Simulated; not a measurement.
# GdMg3 (BiF3-type structure, lowered slightly to R-3m when read at 0.01 Å)

Level of theory: DFT, PBE, scalar-relativistic, collinear spin; plane waves to 420 eV with PAW datasets, Γ-centred 8×8×4 mesh, 0.05 eV Gaussian smearing. The datasets are the program's generated set soft_2.

```
CELL_PARAMETERS angstrom
0.00000 3.68118 3.68118
3.68118 0.00000 3.68118
7.34858 7.34858 0.01378
ATOMIC_POSITIONS crystal
Gd 0.00000 0.00000 0.00000
Mg 0.50000 0.50000 0.25000
Mg 0.24986 0.24986 0.12521
Mg 0.75014 0.75014 0.37479
Gd 0.00000 0.00000 0.50000
Mg 0.50000 0.50000 0.75000
Mg 0.24986 0.24986 0.62521
Mg 0.75014 0.75014 0.87479
```

The compound is reported in the structure type of the start.

Magnetic state: antiferromagnetic, site spin moments Gd 7.13, -7.13 μB.

Cell and atoms are those of this level's equilibrium.

Path: Γ–T–H2 | H0–L–Γ–S0 | S2–F–Γ, with Γ = (0.000, 0.000, 0.000), T = (0.000, 0.000, -1.000), H2 = (-0.250, 0.250, -1.000), H0 = (-0.501, 0.250, -0.501), L = (0.000, 0.500, 0.000), S0 = (-0.375, 0.375, 0.000), S2 = (-0.375, 0.250, -0.750), F = (-0.500, 0.000, -1.000) in reciprocal vectors of the calculation's cell.

The run's cell is 2 times the crystal's primitive cell, to hold the magnetic order, so the bands are folded: in its zone Γ = T, which the primitive cell's zone keeps apart.

Levels between -6 and 6 eV from the Fermi level at the path's named points (both spins alike):
```tsv
point	below E_F (eV)	above E_F (eV)
Γ and T	-4.85 -4.83 -4.83 -4.83 -4.82 -4.80 -4.80 -4.12 -3.94 -0.90 -0.90 -0.67 -0.60 -0.60	0.18 0.30 0.30 0.31 0.35 0.35 0.38 0.91 0.91 1.14 1.69 1.80 1.80 1.86 1.86 2.17 2.17 2.17 2.60 4.46 5.40 5.40 5.40 5.91 5.91
H2 and H0	-4.84 -4.83 -4.83 -4.82 -4.82 -4.80 -4.80 -4.72 -3.18 -2.83 -2.83 -2.41 -2.24 -2.09 -0.53	0.14 0.21 0.32 0.35 0.36 0.37 0.39 0.47 0.61 0.91 1.06 1.22 1.60 2.17 2.34 2.73 3.26 3.32 4.19 4.78 5.28 5.38 5.83 6.00
L and F	-4.84 -4.83 -4.83 -4.82 -4.82 -4.80 -4.80 -4.14 -3.96 -3.64 -3.18 -2.14 -0.85 -0.82 -0.60 -0.59	0.11 0.27 0.30 0.36 0.38 0.38 0.40 0.43 1.02 1.35 1.57 1.71 1.91 1.92 1.97 2.05 2.22 4.66 5.97
S0 and S2	-4.84 -4.83 -4.83 -4.82 -4.82 -4.80 -4.80 -3.73 -3.73 -3.36 -3.00 -2.96 -1.83 -1.01 -0.80 -0.65	0.07 0.34 0.34 0.36 0.38 0.39 0.40 0.43 1.08 1.35 1.55 1.72 1.99 2.27 2.56 2.67 3.15 4.41 5.17 5.47 5.49 5.72 5.76
```

Problem. By these bands, is it a metal or an insulator, and if it has a gap, where are the band edges on this path?

Solution. A metal: bands cross the Fermi level.

Without a U the 4f levels of Gd lie too near the Fermi level, so their share of the states there, and what hangs on it, is overstated. These numbers lack spin–orbit coupling. The run wasn't fully tested for a lower electronic state. Site moments are of spin, integrated over atomic spheres.

Cost: the run behind this (8 atoms in its input, 2 SCF iterations) took 3.1 min (wall time) on 2 threads of Arm Neoverse V2, with a peak memory of 2.1 GiB. Command: `dft run input.yaml --threads 2 --pin off --max-ram 2662MiB --backend cpu --events-out ev --progress --plain --runs-dir out`. The host was shared, and the program was a development build.
